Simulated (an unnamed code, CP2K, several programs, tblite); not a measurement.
Energy against volume for BaZn₂Se₃ as one 6-atom ordering (I4/mmm) on the rocksalt lattice, at fixed shape and fractional coordinates, computed by several methods (PBE and r2SCAN, where shown, with plane waves in the unnamed code); the cell shown is that of r2SCAN. With free coordinates or axes held, a curve is too stiff, and on another method's shape its minimum isn't the method's own volume. It is tetragonal, I4/mmm (No. 139); conventional cell a = 4.432 Å, c = 15.999 Å, 26.19 Å³ an atom. Ba is surrounded by 6 Se at 2.97–3.13 Å; Se is surrounded by 1 Zn at 2.37 Å and 1 Ba at 2.97 Å; Zn is surrounded by 2 Se at 2.37–2.66 Å; Se is surrounded by 2 Zn at 2.66 Å and 4 Ba at 3.13 Å. Computed, not measured; no magnetism was allowed, and whether the structure is a known phase isn't checked. Energies count from each curve's lowest point; fits are third-order Birch-Murnaghan.

```
Ba Se Zn
1.0
    -2.21587    2.21587    7.99948
     2.21587   -2.21587    7.99948
     2.21587    2.21587   -7.99948
Ba Se Zn
1 3 2
Direct
  0.00000 0.00000 0.00000
  0.81436 0.81436 0.00000
  0.18564 0.18564 0.00000
  0.50000 0.50000 0.00000
  0.33360 0.33360 0.00000
  0.66640 0.66640 0.00000
```

GFN2-xTB (tblite), on the shape of the cell shown, as a cluster of 48 atoms at the zone centre:
```tsv
V (Å³/atom)	E (meV/atom)
23.043	10.62
24.614	0.00
26.185	10.47
27.756	19.40
29.328	47.61
```
The points scatter about a smooth fit, so no fit is quoted.

Question: PBE/DZVP (CP2K), on the shape of the cell shown, gives
```csv
V (Å³/atom),E (meV/atom)
23.043,130.11
24.614,46.17
26.185,6.84
27.756,0.00
29.328,16.41
```
What equilibrium volume and bulk modulus follow?

Answer: V₀ = 27.37 Å³ an atom and B₀ = 45 GPa.

light PBE (260 eV, its own mesh), on the shape of the cell shown:

| V (Å³/atom) | E (meV/atom) |
| --- | --- |
| 24.090 | 55.86 |
| 25.138 | 23.12 |
| 26.185 | 7.09 |
| 27.233 | 0.00 |
| 28.280 | 13.10 |
| 29.328 | 31.63 |

The points scatter about a smooth fit, as a low cutoff and a light mesh can make them, so no fit is quoted.

Question: r2SCAN, on the shape of its own relaxed cell, gives
```tsv
V (Å³/atom)	E (meV/atom)
24.614	17.04
25.400	4.01
26.185	0.00
26.971	3.64
27.756	13.76
```
What equilibrium volume and bulk modulus follow?

Answer: V₀ = 26.18 Å³ an atom and B₀ = 52 GPa.

Question: PBE, on the shape of its own relaxed cell, gives

| V (Å³/atom) | E (meV/atom) |
| --- | --- |
| 25.074 | 15.69 |
| 25.874 | 3.77 |
| 26.674 | 0.00 |
| 27.475 | 3.13 |
| 28.275 | 12.10 |

What equilibrium volume and bulk modulus follow?

Answer: V₀ = 26.69 Å³ an atom and B₀ = 46 GPa.

Wall times, where recorded: PBE single point in the unnamed code (11 runs, 6 atoms), 0.6 to 2.5 s each on 2 threads; r2SCAN single point in the unnamed code (5 runs, 6 atoms), 4.2 to 5.2 s each on 2 threads. They ran on AMD EPYC 9R45 (Zen 5). Each time covers all that its run computed. The hosts were shared, and the unnamed code was a development build.
